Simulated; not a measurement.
**YGe2Pd2, a known structure type with other elements, at an estimated volume**

```yaml
crystal:
  lattice:
    - [0.00000, 4.19697, 0.00000]
    - [4.19697, 0.00000, 0.00000]
    - [2.09849, 2.09849, -5.00686]
  atoms:
    - { symbol: Y, position: [0.00000, 0.00000, 0.00000] }
    - { symbol: Pd, position: [0.75000, 0.25000, 0.50000] }
    - { symbol: Pd, position: [0.25000, 0.75000, 0.50000] }
    - { symbol: Ge, position: [0.37500, 0.37500, 0.25000] }
    - { symbol: Ge, position: [0.62500, 0.62500, 0.75000] }
```

Level: PBE, no spin polarisation; 420 eV; 9×9×9 Γ-centred mesh; fermi-dirac occupations (width 0.1 eV); the program, fixed geometry.

(1) Is it stable against the elements?

(2) Which element gives electrons and which takes them?

(3) Describe some of the short contacts.

(4) What does the stress say?

(5) Which atom feels the largest force, and which way?

(6) What happens at the Fermi level?

Origin: a known structure type with other elements, at an estimated volume, so it need not be a known compound.

Answers

(1) -0.77 eV an atom against the elements' usual phases (free molecules for gases, crystals otherwise, with no correction for O₂ or N₂), so it is bound against them; other compounds may still compete. Relaxing would lower it.

(2) Bader charges in e: Y +1.67, Ge -0.16, Pd -0.68. In the mean Y gives up most and Pd takes most.

(3) Pd–Ge at 2.44 Å: least valence density 0.47 e/Å³ and ELF 0.36 there. Ge–Ge at 2.50 Å: least valence density 0.41 e/Å³ and ELF 0.60 there. Y–Ge at 3.22 Å: least valence density 0.14 e/Å³ and ELF 0.16 there. Both are smooth PAW fields, read partly inside the augmentation spheres.

(4) The pressure is 8.4 GPa (compression positive), so with the atoms held at these fractions the cell would first expand; the forces are large, so a full relaxation may end otherwise. The principal stresses 6.5, 9.4, 9.4 GPa differ, so its shape would change too.

(5) The largest is on Ge5 (and as large on other atoms): 1.22 eV/Å, components (0.00, 0.00, -1.22). It makes 121° with the line to a nearest neighbour, Pd2 at 2.44 Å.

(6) It is a metal, with about 2.4 states/eV a cell as the mean within 0.25 eV of the Fermi level, mostly Y d (32 %), Ge p (30 %) and Pd d (29 %).

Run time: the run behind this (5 atoms in its input) needed 64 s on one thread (processor not recorded). The program was a development build.
